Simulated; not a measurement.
Guessed and relaxed cells of ErC3

The guess for ErC3 was made by a generator: random cell by space group and Wyckoff sites (R-3m, No. 166). The dimensions are guesses.

start:

Space group R-3m:H (No. 166). a = 4.793 Å, b = 4.793 Å, c = 9.588 Å, α = 90.00°, β = 90.00°, γ = 120.00°
```
atom  site  symmetry       x       y       z
  Er    3b       -3m  0.3333  0.6667  0.1667
   C    6c        3m  0.3333  0.6667  0.9703
   C    3a       -3m  0.0000  0.0000  0.0000
```

The calculation used DFT PBE, scalar-relativistic, plane waves, PAW, and for the lanthanide a 4f-in-core norm-conserving potential. Cutoff 770 eV, Gaussian smearing, Γ-centred meshes. Cell and atoms relax first on a coarse mesh, the cell is then made exact in the group found at 0.06 to 0.08 Å, and last on a converged mesh; the steps can't lower the symmetry of their start. No spin polarisation.

end:

Space group R-3m:H (No. 166). a = 4.742 Å, b = 4.742 Å, c = 7.488 Å, α = 90.00°, β = 90.00°, γ = 120.00°
```json
{"atom": "Er", "site": "3b", "symmetry": "-3m", "x": "0.3333", "y": "0.6667", "z": "0.1667"}
{"atom": "C", "site": "6c", "symmetry": "3m", "x": "0.3333", "y": "0.6667", "z": "0.8428"}
{"atom": "C", "site": "3a", "symmetry": "-3m", "x": "0.0000", "y": "0.0000", "z": "0.0000"}
```

The symmetry stays R-3m (No. 166). The volume per atom shrinks by 23.6 %, from 15.9 to 12.2 Å³. The shortest distance goes from 1.88 Å (Er–C) to 1.32 Å (C–C). The ratio c/a of the conventional cell changes by a factor of 0.79. The end is written in a standard setting, so origin, axes and order of atoms can differ from the start's.

```
Volume per atom                             : 12.15 Å³
Density                                     : 6.95 g/cm³
Energy over the elements                    : +0.43 eV/atom
Gap on the 12×12×12 mesh of the 4-atom cell : 0 eV (a metal)
```

Formation energies are uncorrected and refer to the elements' standard structures at the same level. It can't be a ground state, since the elements alone are lower.

The last run used Gaussian smearing of 0.10 eV. An odd number of valence electrons (the lanthanide is held trivalent, its 4f shell in the core) allows no gap without spin; another valence of the lanthanide, a larger cell or a magnetic state could open one. The reference form of C is held partly by dispersion forces, which this level lacks. Symmetry constrained the relaxation, so the result can be a saddle point. Another cell of the same search, in R-3m, lies 182 meV/atom lower, so this cell isn't the stable form at this level.

The lanthanide is trivalent by construction, without f bands, f moments or other valences. The reference runs of the other elements, and any phases without the lanthanide, used 420 eV, which shifts energies against them by under 10 meV/atom. The lanthanide's reference is the lowest of its hcp, dhcp and fcc cells.

Timing: 3 of the runs behind this (PBE cell relaxation; inputs of 4 atoms) took 20 s to 2.2 min of wall time each, on one thread of Intel Xeon 6975P-C (Granite Rapids). Launch command: `dft run input.yaml --threads 1 --pin off --max-ram 2816MiB --backend cpu --events-out ev --progress --plain --runs-dir out`. The hosts were shared, and the program was a development build.
